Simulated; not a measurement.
The guess for B5C2 was made by a generator: species swapped into a database cell of Al2Te5 (C2/m, No. 12), with C on the Al sites and B on the Te sites. Lengths were set from tabulated atomic sizes, so they are only a guess.

Space group C2/m (No. 12). a = 9.583 Å, b = 2.849 Å, c = 6.973 Å, α = 90.00°, β = 127.41°, γ = 90.00°
| atom | site | symmetry | x | y | z |
| --- | --- | --- | --- | --- | --- |
| B | 4i | m | 0.0815 | 0.5000 | 0.3737 |
| B | 2c | 2/m | 0.0000 | 0.0000 | 0.5000 |
| B | 4i | m | 0.6815 | 0.5000 | 0.0999 |
| C | 4i | m | 0.8705 | 0.5000 | 0.0981 |

Theory: DFT PBE, scalar-relativistic, plane waves, PAW. Cutoff 420 eV, Gaussian smearing, Γ-centred meshes. Cell and atoms relax first on a coarse mesh, the cell is then made exact in the group found at 0.06 to 0.08 Å, and last on a converged mesh; the steps can't lower the symmetry of their start. No spin polarisation.

A guess keeps its type if space group and coordination stay and the shape of the cell changes little (axis ratios within about 15 %, angles within 6°); the volume may change.

Problem. Does it keep its structure type, or change into something else?

Solution. It doesn't keep its type. The symmetry stays C2/m (No. 12). The volume per atom grows by 6.2 %, from 10.8 to 11.5 Å³. The shortest distance goes from 1.75 Å (B–C) to 1.55 Å (B–C). Counting neighbours within 15 % of an atom's shortest distance, the start has B 1/3/4, C 4 and the end B 3/4, C 4. In detail, at the end around B on a site of symmetry m lie 1 C at 1.57 Å and 3 B at 1.63–1.67 Å; B on a site of symmetry 2/m is surrounded by 4 B at 1.63 Å; C is surrounded by 3 B at 1.55–1.57 Å and 1 B at 1.68 Å; 1 more site not described.

```
CELL_PARAMETERS angstrom
4.17021 -1.40455 0.00000
4.17021 1.40455 0.00000
-4.07379 0.00000 6.85579
ATOMIC_POSITIONS crystal
B 0.45598 0.45598 0.37950
B 0.54402 0.54402 0.62050
B 0.00000 0.00000 0.50000
B 0.16546 0.16546 0.94234
B 0.83454 0.83454 0.05766
C 0.37230 0.37230 0.15245
C 0.62770 0.62770 0.84755
```

The last run used a 12×12×6 mesh (in the run's order of axes) for its 7-atom cell and Gaussian smearing of 0.10 eV. Weakly bound directions are ill-defined at this level, which has no dispersion term. An odd number of electrons in the primitive cell allows no gap without spin; a larger cell or a magnetic state could open one. Symmetry constrained the relaxation, so the result can be a saddle point. Another cell of the same search, in C2/m, lies 0.44 eV/atom lower, so this cell isn't the stable form at this level.

In counts of neighbours, a slash parts the counts of unlike sites.

Wall time of the runs, where recorded: PBE single point (2 runs, 7 atoms), 9.6 to 9.7 s each; PBE cell relaxation (3 runs, 7 to 14 atoms), 26 s to 4.1 min each. They ran on one thread of Intel Xeon 6975P-C (Granite Rapids). Launch command: `dft run input.yaml --threads 1 --pin off --max-ram 2560MiB --backend cpu --events-out ev --progress --plain --runs-dir out`. The times give a sense of scale, and aren't a controlled comparison. The hosts were shared, so the times are rough. The program was a development build.
